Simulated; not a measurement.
```yaml
crystal:
  lattice:
    - [0.0, 3.1954803545, 3.1954803545]
    - [3.1954803545, 0.0, 3.1954803545]
    - [3.1954803545, 3.1954803545, 0.0]
  atoms:
    - { symbol: Th, position: [0.0, 0.0, 0.0] }
    - { symbol: S, position: [0.25, 0.25, 0.25] }
basis:
  ecutwfc: 420
  ecutrho_ratio: 4
kpoints:
  mp_grid: { grid: [6, 6, 6] }
hamiltonian:
  xc: pbe
scf:
  occupations: { method: gaussian, width: 0.05 }
output:
  forces: true
  stress: true
  eigenvalues: true
```

Q: What does this input ask for?

A: It asks for a single-point calculation of ThS with PBE (scalar-relativistic), a cutoff of 420 eV (density cutoff 4 times that), a Γ-centred 6×6×6 mesh and Gaussian smearing of 0.05 eV, without spin polarisation. Forces, stress and eigenvalues are wanted.

Q: How large is the problem?

A: 18 valence electrons, 1243 plane waves at Γ, 24 symmetry operations and 16 irreducible k-points; it took 7 SCF iterations in all.

This is a trial structure; measured cells of the compound in the Crystallography Open Database are in space group Fm-3m (rock salt).

Cost: the PBE single point behind this (2 atoms in its input) needed 1.5 s of wall time on 2 threads (processor not recorded). The program was a development build.
